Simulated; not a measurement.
## Energy ranking of Sn₂C₃ structures

These are results of DFT PBE, scalar-relativistic, plane waves, PAW, not measurements. Settings: cutoff 420 eV, Γ-centred meshes spaced at most about 0.3 Å⁻¹, and about 0.25 Å⁻¹ or finer for metals (2π included), Gaussian smearing. No spin polarisation.

The zero of energy is the elements' standard structures at the same level; no fitted shifts are applied. The references include grey tin.

These are static total energies at zero pressure. Larger cells and other orderings weren't all tried, so the list isn't exhaustive. Weakly bound directions are ill-defined at this level, which has no dispersion term (P-3m1 at 22.4 Å³/atom, R3m, R-3m), and this can change margins and order among such cells. Kohn–Sham gaps at this level usually fall short of measured ones. The reference form of C is held partly by dispersion forces, which this level lacks.

Invented guesses were relaxed alike, and ends that match in structure were merged. ΔE counts from the first row. Coordination counts C atoms around Sn (those within 1.25 times the shortest such distance or 1.15 times the sum of covalent radii; a plus sign parts nearer from farther groups; the shortest distance is added where it is long for a bond; a slash parts the counts of unlike sites). The ends were matched against large subsets of the Crystallography Open Database and the Materials Project, so a missing match doesn't prove that a structure is unreported.

| # | reached from | type and space group | atoms | Å³/atom | coordination | ΔE (meV/atom) | gap on mesh (eV) | in databases |
| --- | --- | --- | --- | --- | --- | --- | --- | --- |
| 1 | a cell proposed by chemical analogy | P-3m1 (No. 164) | 10 | 22.4 | Sn 6+6 from 4.6 Å/24 from 6.4 Å | 0 | 0.00 | no match |
| 2 | random cell | R3m (No. 160) | 10 | 23.9 | Sn 2/12 from 4.0 Å | 570 | 1.13 | no match |
| 3 | a cell proposed by chemical analogy | Pnnm (No. 58) | 10 | 18.0 | Sn 3 | 727 | 0.00 | no match |
| 4 | tetradymite type (R-3m) | R-3m (No. 166) | 5 | 16.1 | Sn 3 | 1346 | 0.00 | no match |
| 5 | V2O3 type (C2/c), changed on relaxing | corundum, R-3c (No. 167) | 10 | 14.7 | Sn 6 | 1871 | 0.00 | no match |
| 6 | A-type sesquioxide type (P-3m1) | P-3m1 (No. 164) | 5 | 14.3 | Sn 3+4 | 1933 | 0.00 | no match |

The lowest: Space group P-3m1 (No. 164), trigonal, a = 4.240 Å, c = 14.403 Å. Sn on its first site has 3 Sn at 3.09 Å; Sn on its second site has 6 Sn at 3.09–3.14 Å; C has 3 C at 1.41 Å. Its energy over the elements is +0.15 eV/atom. It can't be a ground state, since the elements alone are lower. An observed structure of this formula, if there is one, may be missing.

```cif
data_structure
_symmetry_space_group_name_H-M 'P-3m1'
_symmetry_Int_Tables_number 164
_cell_length_a 4.2401
_cell_length_b 4.2401
_cell_length_c 14.4031
_cell_angle_alpha 90.000
_cell_angle_beta 90.000
_cell_angle_gamma 120.000
_cell_volume 224.25
loop_
_atom_site_label
_atom_site_type_symbol
_atom_site_symmetry_multiplicity
_atom_site_Wyckoff_symbol
_atom_site_fract_x
_atom_site_fract_y
_atom_site_fract_z
_atom_site_occupancy
Sn1 Sn 2 c 0.00000 0.00000 0.69867 1
Sn2 Sn 2 d 0.66667 0.33333 0.56819 1
C1 C 6 g 0.66667 0.00000 0.00000 1
```

The second: Space group R3m (No. 160), trigonal, a = 6.799 Å, c = 17.883 Å. Sn on a site of symmetry 3m has 3 Sn at 2.94 Å; Sn on a site of symmetry m has 2 C at 2.21 Å and 1 Sn at 2.94 Å; C is surrounded by 2 C at 1.40–1.41 Å and 1 Sn at 2.21 Å. Counting C atoms around Sn, the first has Sn 6+6 from 4.6 Å/24 from 6.4 Å and the second has Sn 2/12 from 4.0 Å. The first holds C–C nets (shortest 1.41 Å); the second holds C–C units of three or more atoms (shortest 1.40 Å). Cells relaxed within their symmetry can be saddle points. Some candidate types were left out of the draw beforehand, so a known form may be missing.
